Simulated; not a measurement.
Method: DFT PBE, scalar-relativistic, plane waves, PAW. Settings: cutoff 420 eV, Γ-centred meshes spaced at most about 0.3 Å⁻¹, and about 0.25 Å⁻¹ or finer for metals (2π included), Gaussian smearing. No spin polarisation.

Formation energies are uncorrected and refer to the elements' standard structures at the same level. The references include black phosphorus.

All energies are static (0 K, no zero-point motion). Larger cells and other orderings weren't all tried, so the list isn't exhaustive. Weakly bound directions are ill-defined at this level, which has no dispersion term. An odd number of electrons in the primitive cell allows no gap without spin; a larger cell or a magnetic state could open one. The reference form of P is held partly by dispersion forces, which this level lacks.

A search for Al2GaP2 gave 5 distinct relaxed structures. Coordination counts P atoms around Al and Ga (those within 1.25 times the shortest such distance or 1.15 times the sum of covalent radii; the shortest distance is added where it is long for a bond; a slash parts the counts of unlike sites). Cells relaxed within their symmetry can be saddle points.

Q: What is the best candidate for Al2GaP2?

A: The one with space group P-3m1 (No. 164), reached from: FeH2O2 type (P-3m1). It has a = 3.890 Å, c = 7.933 Å, 20.8 Å³/atom, no gap on the mesh. Al has 3 P at 2.37 Å, 1 P at 2.59 Å and 3 Al at 2.89 Å; Ga is surrounded by 6 P at 3.21 Å (long contacts); P is surrounded by 3 Al at 2.37 Å, 1 Al at 2.59 Å and 3 Ga at 3.21 Å. Its energy over the elements is −0.17 eV/atom. Whether it is stable depends on the other phases of the system, which aren't compared here. An observed structure of this formula, if there is one, may be missing.

```cif
data_structure
_symmetry_space_group_name_H-M 'P 1'
_symmetry_Int_Tables_number 1
_cell_length_a 3.8896
_cell_length_b 3.8896
_cell_length_c 7.9332
_cell_angle_alpha 90.000
_cell_angle_beta 90.000
_cell_angle_gamma 120.000
_cell_volume 103.94
loop_
_atom_site_label
_atom_site_type_symbol
_atom_site_fract_x
_atom_site_fract_y
_atom_site_fract_z
_atom_site_occupancy
Al1 Al 0.33333 0.66667 0.38506 1
Al2 Al 0.66667 0.33333 0.61494 1
Ga1 Ga 0.00000 0.00000 0.00000 1
P1 P 0.33333 0.66667 0.71115 1
P2 P 0.66667 0.33333 0.28885 1
```

Q: How much higher is the P4mm structure with 20.0 Å³/atom and coordination Al 1/5, Ga 1 (reached from: random cell)?

A: 266 meV/atom. It has no gap on its mesh.

Q: How much higher is the I4/mmm structure with 20.0 Å³/atom and coordination Al 4, Ga 8 from 3.3 Å (reached from: TlCu2S2 type (I4/mmm))?

A: 76 meV/atom. It has the ThCr2Si2 type. It has no gap on its mesh.
